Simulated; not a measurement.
## An added Cu started as a split pair with an O atom in rutile TiO2, 73 atoms, charge +1

All numbers come from an electronic-structure code (PAW, plane waves, no spin–orbit coupling) at the single k point (¼, ¼, ¼) without its symmetry partners. The atoms were relaxed with PBEsol in a fixed cell; other functionals are single points on those atoms unless said otherwise. The valence top and gap of the host come from its small cell on a dense mesh, with the band extrema sought between the mesh points, lined up by the mean potential, PBEsol gap 1.87 eV, r²SCAN gap 2.24 eV. The charge correction uses an assumed dielectric constant of 100.

Relaxed structure:

```xyz
73
Lattice="9.1828 0.0000 0.0000 0.0000 9.1828 0.0000 0.0000 0.0000 8.8166" Properties=species:S:1:pos:R:3 pbc="T T T"
Ti    9.1129    9.1346    0.0098
Ti    0.0455    9.1623    2.8942
Ti    9.1818    0.0305    5.8885
Ti    9.1244    4.6295    8.8083
Ti    9.1786    4.6052    2.9427
Ti    0.1727    4.5355    5.9074
Ti    4.6375    0.0234    0.0163
Ti    4.4936    0.0069    2.8980
Ti    4.5581    9.1328    5.8975
Ti    4.6153    4.5259    8.7976
Ti    4.5587    4.5670    2.9314
Ti    4.3855    4.6272    5.8996
Ti    2.2236    2.3358    1.4456
Ti    2.3114    2.2597    4.3886
Ti    2.2888    2.2157    7.3754
Ti    2.3241    6.8267    1.4404
Ti    2.2407    6.9067    4.3864
Ti    2.2719    6.9438    7.3736
Ti    6.9233    2.3301    1.4762
Ti    6.8338    2.1005    4.3676
Ti    6.8684    2.2810    7.3391
Ti    6.8112    6.8325    1.4802
Ti    6.8904    7.0719    4.3777
Ti    6.8793    6.8728    7.3480
O     1.3785    1.3766    8.8056
O     1.3765    1.3818    2.9349
O     1.3681    1.3812    5.8628
O     1.3679    6.0018    8.8127
O     1.3998    5.9668    2.9211
O     1.4295    5.9602    5.8718
O     5.9795    1.3853    8.8083
O     5.9797    1.3509    2.8839
O     5.9686    1.3722    5.8845
O     5.9723    5.9612    8.8000
O     5.9684    5.9944    2.9461
O     5.8862    6.0549    5.8897
O     3.1808    3.1585    8.8133
O     3.1573    3.1851    2.9206
O     3.1208    3.1980    5.8739
O     3.1780    7.7753    8.8060
O     3.1708    7.7800    2.9357
O     3.1848    7.7753    5.8631
O     7.7629    3.1976    8.7995
O     7.7653    3.1567    2.9442
O     7.8433    3.1098    5.8913
O     7.7543    7.7720    8.8108
O     7.7510    7.8078    2.8868
O     7.7696    7.7824    5.8850
O     0.8716    3.6860    1.4469
O     0.8826    3.6738    4.3815
O     0.9123    3.6888    7.3829
O     0.8819    8.2682    1.4570
O     0.8784    8.2562    4.3997
O     0.8778    8.2687    7.3263
O     5.4784    3.6758    1.4649
O     5.3870    3.5860    4.3733
O     5.4479    3.6815    7.3147
O     5.4482    8.2650    1.4554
O     5.4774    8.3210    4.3879
O     5.4698    8.2782    7.3398
O     3.6697    0.8876    1.4519
O     3.6714    0.9014    4.4018
O     3.6748    0.8876    7.3264
O     3.6785    5.4696    1.4509
O     3.6704    5.4845    4.3788
O     3.6364    5.4644    7.3824
O     8.2869    0.8912    1.4506
O     8.2553    0.8397    4.3917
O     8.2648    0.8762    7.3416
O     8.2563    5.4817    1.4666
O     8.3450    5.5658    4.3675
O     8.2882    5.4772    7.3136
Cu    6.8630    4.5835    5.1123
```

Chemical potentials μ are those of reference phases of the elements at zero temperature by the same functional (the usual solids, diamond for C, grey Sn, and the molecules H2, N2, O2, F2, Cl2, Br2 and S8).

```csv
functional,E(defect) − E(host) − Σ nμ + q·E_VBM (eV),monopole (eV),alignment (eV),formation energy at E_F = VBM (eV),moment (μB),"wall time, shared host"
PBEsol,-0.11,0.02,0.29,0.20,0 (no spin),18 s on NVIDIA H100 (relaxation)
```

(1) Estimate the formation energy and moment that r²SCAN gives on these atoms.

r²SCAN one-electron levels near the gap (the ten most localised at most), from the host's valence top, not corrected for the charge's images:

| level (eV) | spin | filling | atoms sharing it | element of the atom with most weight |
| --- | --- | --- | --- | --- |
| -0.22 | both | 2.00 | 44.7 | spread |
| -0.09 | both | 2.00 | 2.6 | Cu |
| 0.09 | both | 2.00 | 1.8 | Cu |
| 0.42 | both | 2.00 | 2.3 | Cu |
| 0.45 | both | 2.00 | 2.4 | Cu |
| 1.22 | both | 2.00 | 2.9 | Cu |
| 2.48 | both | 0.00 | 24.1 | spread |
| 2.50 | both | 0.00 | 24.2 | spread |
| 2.53 | both | 0.00 | 27.6 | spread |

All elements are taken at their own reference at once; growth conditions shift these energies, within the limits that competing phases set.

The runs had no spin; a d shell or close levels can favour a state with a moment.

One k point and a cell of this size can leave errors of several tenths of an eV in such numbers.

Results:

(1) 0.15 eV at E_F = VBM (-0.16 eV before the monopole term 0.02 eV and the alignment 0.29 eV), moment 0 (no spin).

The split start did not survive: the oxygen returned to its lattice site, and Cu settled as an interstitial in the open channel along c, bound to four nearly equidistant oxygens in a flattened tetrahedron, with the neighbouring Ti ions pushed outward. The filled Cu-centred levels and the empty, spread-out states above the gap point to Cu(I) with a full d shell and no electron left on Ti. The highest filled level, at 1.22 eV, lies mid-gap, above a close pair at 0.42 and 0.45 eV. This is the pattern expected when flattening raises the d orbital that points most directly at the oxygens, through antibonding overlap with O 2p. Since a full d shell has no Jahn–Teller drive, the distortion probably reflects the shape of the channel.

The two functionals give similar, small formation energies at the valence top, but the cost of this charge state rises one for one with the Fermi level, so easy incorporation does not carry over to the usual n-type rutile. The mid-gap level suggests a possible hole trap, though only a calculation of the doubly positive state could place that transition.
